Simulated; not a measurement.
Theory: DFT PBE, scalar-relativistic, plane waves, PAW. Several structures of Sn3O2 from a search were relaxed, and the powder pattern of one of them was computed from 10° to 70° in 2θ (λ = 1.5406 Å).

Cu Kα1 powder pattern (kinematic, no thermal factors).
2θ (°) (relative intensity): 11.13 (11), 22.38 (4), 23.71 (18), 26.27 (100), 32.83 (70), 33.78 (4), 33.84 (25), 35.68 (43), 40.90 (31), 41.74 (10), 48.53 (27), 48.57 (7), 52.09 (10), 54.06 (1), 54.70 (3), 56.01 (24), 58.00 (23), 59.83 (24), 60.47 (19), 63.58 (11), 65.89 (5), 68.87 (1)

Problem. Which structure gives it?
A.

Space group P4/nmm:1 (No. 129). a = 3.786 Å, b = 3.786 Å, c = 14.807 Å, α = 90.00°, β = 90.00°, γ = 90.00°
```
atom  site  symmetry       x       y       z
  Sn    2c       4mm  0.0000  0.5000  0.2536
  Sn    2c       4mm  0.5000  0.0000  0.0925
  Sn    2c       4mm  0.5000  0.0000  0.4346
   O    4f      2mm. 0.5000  0.5000  0.1720
```

B.

Space group P-4m2 (No. 115). a = 3.749 Å, b = 3.749 Å, c = 7.940 Å, α = 90.00°, β = 90.00°, γ = 90.00°
```json
{"atom": "Sn", "site": "2g", "symmetry": "2mm.", "x": "0.5000", "y": "0.0000", "z": "0.8479"}
{"atom": "Sn", "site": "1d", "symmetry": "-4m2", "x": "0.0000", "y": "0.0000", "z": "0.5000"}
{"atom": "O", "site": "1a", "symmetry": "-4m2", "x": "0.0000", "y": "0.0000", "z": "0.0000"}
{"atom": "O", "site": "1b", "symmetry": "-4m2", "x": "0.5000", "y": "0.5000", "z": "0.0000"}
```

C.

Space group I4/mmm (No. 139). a = 3.750 Å, b = 3.750 Å, c = 13.579 Å, α = 90.00°, β = 90.00°, γ = 90.00°
```
atom  site  symmetry       x       y       z
  Sn    4e       4mm  0.5000  0.5000  0.1604
  Sn    2a     4/mmm  0.0000  0.0000  0.0000
   O    4d      -4m2  0.5000  0.0000  0.2500
```

Solution. B. Its strongest line, at 2θ = 26.27°, has d = λ/(2 sin θ) = 3.390 Å and is the (1 0 1) reflection of the conventional P-4m2 cell with a = 3.749 Å, c = 7.940 Å. The others have their strongest lines at 29.7° (P4/nmm); 30.9° (I4/mmm). In energy it lies 124 meV/atom above the lowest of those shown.

These are computed cells and needn't be stable.

Cost: 3 of the runs behind this (PBE cell relaxation; inputs of 5 to 10 atoms) took 59 s to 3.7 min of wall time each, on one thread of Arm Neoverse V2. Launch command: `dft run input.yaml --threads 1 --pin off --max-ram 2560MiB --backend cpu --events-out ev --progress --plain --runs-dir out`. The hosts were shared, and the program was a development build.
